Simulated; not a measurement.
Method: DFT PBE, scalar-relativistic, plane waves, PAW. Settings: cutoff 420 eV, Γ-centred meshes spaced at most about 0.3 Å⁻¹, and about 0.25 Å⁻¹ or finer for metals (2π included), Gaussian smearing. Spin is collinear.

These are static total energies at zero pressure.

Task: Order these relaxed structures of TiGe₂Se₃ by energy, lowest first, with the energy over the lowest of them.
A.
(parallel moments up to 2.3 μB)
```
CELL_PARAMETERS angstrom
6.97818 0.00000 0.00000
-3.48909 6.04328 0.00000
0.00000 0.00000 3.54964
ATOMIC_POSITIONS crystal
Ti 0.00000 0.00000 0.00000
Ge 0.33333 0.66667 0.00000
Ge 0.66667 0.33333 0.00000
Se 0.50000 0.00000 0.50000
Se 0.50000 0.50000 0.50000
Se 0.00000 0.50000 0.50000
```

B.
(parallel moments up to 0.8 μB)
```
CELL_PARAMETERS angstrom
5.08958 0.00000 0.00000
-2.54479 4.40771 0.00000
0.00000 0.00000 5.36609
ATOMIC_POSITIONS crystal
Ti 0.00000 0.00000 0.00000
Ge 0.33333 0.66667 0.50000
Ge 0.66667 0.33333 0.50000
Se 0.33333 0.66667 0.00000
Se 0.66667 0.33333 0.00000
Se 0.00000 0.00000 0.50000
```

Result: B (0 meV/atom), A (658 meV/atom). Forms: B P6/mmm; A P6/mmm. Both come from invented guesses.

The magnetic state reached may not be the lowest. Cells relaxed within their symmetry can be saddle points. Some types were kept out of the candidates beforehand, so the set may lack a known form.
